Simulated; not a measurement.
# Formation energy of LuP

```yaml
crystal:
  lattice:
    - [0.00000, 2.76267, 2.76267]
    - [2.76267, 0.00000, 2.76267]
    - [2.76267, 2.76267, 0.00000]
  atoms:
    - { symbol: Lu, position: [0.00000, 0.00000, 0.00000] }
    - { symbol: P, position: [0.50000, 0.50000, 0.50000] }
```

The cell comes from a relaxation on PAW files under the same functional, begun from a database entry that needn't be the ground state.

Computed with an electronic-structure code; functional PBE, scalar-relativistic. Settings: a Γ-centred 13×13×13 k mesh, Fermi–Dirac smearing of 0.05 eV, no spin polarisation. Methods: LAPW: all electrons, basis error target 0.5 meV/atom; PAW: frozen-core files, cutoff 420 eV.

The elements are taken as Lu hcp, P black P, each relaxed on PAW files under the same functional and computed by the same method as the compound; zero-point and thermal terms are left out. PBE lacks dispersion, which leaves layered or molecular solids underbound, be they references or the compound itself.

Spin–orbit coupling is left out, which matters for the heavy atoms.

Q: Give the formation energy by each method, with the residual pressure at this cell and the LAPW gap.

A: 

| method | ΔE(formation) (eV/atom) | P at this cell (GPa) | gap (eV) |
| --- | --- | --- | --- |
| LAPW | -1.579 | 0.00 | 0.00 |
| PAW | -1.580 | 0.00 | – |

Q: Give the LAPW value for one formula unit in kJ/mol.

A: -1.579 eV/atom × 2 atoms × 96.485 kJ/(mol·eV) = -304.7 kJ/mol, at zero temperature and without zero-point motion.

Of two timed runs behind this (inputs of 2 atoms), the shorter needed 8.5 s of wall time and the longer 35 s, on one thread of Arm Neoverse V1. Launch command: `dft run input.yaml --threads 1 --pin off --max-ram 2048MiB --backend cpu --events-out ev --progress --plain --runs-dir out`. The hosts were shared, and the program was a development build.
